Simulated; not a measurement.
Mg₂Si (antifluorite), relaxed with r2SCAN in a PAW code: the symmetry is Fm-3m (No. 225, cubic); a = 6.338 Å in the conventional setting, 21.22 Å³ an atom. Si has 8 Mg at 2.74 Å; Mg has 4 Si at 2.74 Å. It was then strained (epitaxial in the plane normal to [111]), atoms relaxed again within the symmetry left. Unstrained, HSE06 gives 0.562 eV (Γ → X, 6×6×6 mesh), and the band edges keep their places in every row. The normal direction was relaxed to zero stress. Only one sign of strain is shown, since it lowers the symmetry, and equivalent edge states can then move with another slope on the other side. Stress is positive in compression. The values are computed, spin-unpolarised, and not measurements.

Axes as in this cell:
```
CELL_PARAMETERS angstrom
0.00000 3.16896 3.16896
3.16896 0.00000 3.16896
3.16896 3.16896 0.00000
ATOMIC_POSITIONS crystal
Si 0.00000 0.00000 0.00000
Mg 0.25000 0.25000 0.25000
Mg 0.75000 0.75000 0.75000
```

```
strain (%)        ε  ΔE_g, HSE06 (eV)  Δin-plane stress (σ_xx − σ_xy), r2SCAN (GPa)
      +0.5  +0.0050            -0.020                                         -0.68
      +2.0  +0.0200            -0.102                                         -2.56
     +2.27  +0.0227            -0.120                                         -2.87
      +3.0  +0.0300            -0.172                                         -3.67
      +4.0  +0.0400            -0.244                                         -4.68
```

Task: Fit ΔE_g = a x + b x² to these rows by least squares, with x = ε.

Result: The normal equations take Σx² = 3.440e-03, Σx³ = 1.108e-04, Σx⁴ = 3.796e-06, ΣxΔE = -1.978e-02 and Σx²ΔE = -6.483e-04, and give a = -4.18 eV, b = -48.8 eV; the largest residual is 0.003 eV.

Task: Fit the change of in-plane stress (σ_xx − σ_xy) in the same way.

Result: Δin-plane stress (σ_xx − σ_xy) = -138.8 x + (546) x² GPa. The slope, 139 GPa, is the biaxial modulus of the film.

Task: Predict the withheld row at +1.0 % (x = +0.0100).

Result: ΔE_g ≈ -4.18 × (+0.0100) + (-48.8) × (+0.0100)² = -0.047 eV, and Δin-plane stress (σ_xx − σ_xy) ≈ -1.33 GPa. The runs give -0.044 eV and -1.33 GPa, off by +0.003 eV and 0.00 GPa.

Wall-clock times with 3 atoms in the input: r2SCAN single point (7 runs), 3.3 to 6.2 s each on 2 to 4 threads; HSE06 single point (7 runs), 15 to 90 s each on 2 to 4 threads, plus one NVIDIA H100 GPU for 4 of the runs. They ran on 2 to 4 threads of AMD EPYC 7R13 (Zen 3), where recorded, plus one NVIDIA H100 GPU for 4 of the runs. Each time covers all that its run computed. Some hosts were shared with other jobs. The program was a development build.
